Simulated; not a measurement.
# LaOF (PbFCl type): exact exchange against the cheap answer

One table from this session's results is given with a row withheld; the runs are named, their logs left out.

Computed with an electronic-structure code (DFT at several levels, plane waves, PAW, unless a step's input says otherwise).

2 further runs of the same task are left out: 1 that didn't finish, 1 set aside as unsound or not needed. Runs told in other sessions of the task aren't counted.

## The starting structure

It takes space group P4/nmm (No. 129, tetragonal). The conventional cell has a = 4.019 Å, b = 4.019 Å, c = 6.020 Å, α = 90.00°, β = 90.00°, γ = 90.00°. La (site symmetry 4mm) is surrounded by 4 O at 2.36 Å and 1 F at 2.43 Å. O (site symmetry -4m2) is surrounded by 4 La at 2.36 Å. F (site symmetry 4mm) is surrounded by 1 La at 2.43 Å.

Coordinates:

```cif
data_structure
_symmetry_space_group_name_H-M 'P 1'
_symmetry_Int_Tables_number 1
_cell_length_a 4.0194
_cell_length_b 4.0194
_cell_length_c 6.0203
_cell_angle_alpha 90.000
_cell_angle_beta 90.000
_cell_angle_gamma 90.000
_cell_volume 97.26
loop_
_atom_site_label
_atom_site_type_symbol
_atom_site_fract_x
_atom_site_fract_y
_atom_site_fract_z
_atom_site_occupancy
La1 La 0.50000 0.00000 0.20605 1
La2 La 0.00000 0.50000 0.79395 1
O1 O 0.00000 0.00000 0.00000 1
O2 O 0.50000 0.50000 0.00000 1
F1 F 0.50000 0.00000 0.60972 1
F2 F 0.00000 0.50000 0.39028 1
```

An earlier run on this cell at PBE gave 0.73 GPa at 16.211 Å³/atom (6×6×4 mesh), mesh gap 4.39 eV.

The cell stays fixed from here on.

Levels to run, all on a 4×4×2 mesh: PBE; PBE0 form (fraction 1/ε∞); r²SCAN0; HSE06 form (fraction 0.3). Hardware: 8 threads of Arm Neoverse V2, shared host.

Set-up of the first run:

Contents of input.yaml:

```yaml
crystal:
  lattice:
    - [4.0194441655, 0.0, 0.0]
    - [0.0, 4.0194441655, 0.0]
    - [0.0, 0.0, 6.0203028594]
  atoms:
    - { symbol: La, position: [0.5, 0.0, 0.2060546514] }
    - { symbol: La, position: [0.0, 0.5, 0.7939453486] }
    - { symbol: O, position: [0.0, 0.0, 0.0] }
    - { symbol: O, position: [0.5, 0.5, 0.0] }
    - { symbol: F, position: [0.5, 0.0, 0.6097241044] }
    - { symbol: F, position: [0.0, 0.5, 0.3902758956] }
basis:
  ecutwfc: 420
  ecutrho_ratio: 4
kpoints:
  mp_grid: { grid: [4, 4, 2] }
hamiltonian:
  xc: pbe
scf:
  occupations: { method: gaussian, width: 0.05 }
output:
  forces: true
  stress: true
  eigenvalues: true
  populations: true
  hubbard: { sites: [{ species: La, l: f }] }
  write_density: true
  write_potential: true
  elf: true
  volumetric_format: npy
```

The run is started by

```bash
dft run input.yaml --threads 8 --pin off --max-ram 12288MiB --backend cpu --events-out ev --progress --plain --runs-dir out
```

Among the steps run: PBE; PBE0 form (fraction 1/ε∞); r²SCAN0; HSE06 form (fraction 0.3).

One table of the session follows, with a row left open; its other results are not shown here.

It belongs to the step «The sweep». 

| level | gap on the mesh (eV) | pressure (GPa) |
| --- | --- | --- |
| PBE | 4.38 | 0.7 |
| PBE0 form (fraction 1/ε∞) | ? | ? |
| r²SCAN0 | 7.21 | -2.3 |
| HSE06 form (fraction 0.3) | 6.53 | -1.9 |

Q: Estimate the row for PBE0 form (fraction 1/ε∞) from the others.

**Answer.** gap on the mesh (eV): 7.18; pressure (GPa): -1.6. In the column «gap on the mesh (eV)» it lies between HSE06 form (fraction 0.3) (6.53) and r²SCAN0 (7.21).

Against 4.38 eV at PBE, the runs with exact exchange give 6.53 (HSE06 form (fraction 0.3)) to 7.21 eV (r²SCAN0). The cutoffs differ: 500 eV for r²SCAN0, 420 eV otherwise. Gaps are over this coarse mesh alone, and total energies of different levels can't be compared. The program warned that the SCF threshold is loose for the stress of this hybrid run.

Limits of these values: Warnings in the runs' records: stress scf threshold loose, stress exchange threshold loose.

Cost: 5 timed runs behind this (inputs of 6 atoms) took 0.67 to 16 s of wall time each (median 9.4 s), on 8 threads of Arm Neoverse V2. Of these: PBE single point, 0.67 s; PBE fixed-volume relaxation, 9.3 s; r2SCAN0 single point, 12 s. Each time covers all that its run computed. The machines were shared, and the program was a development build.
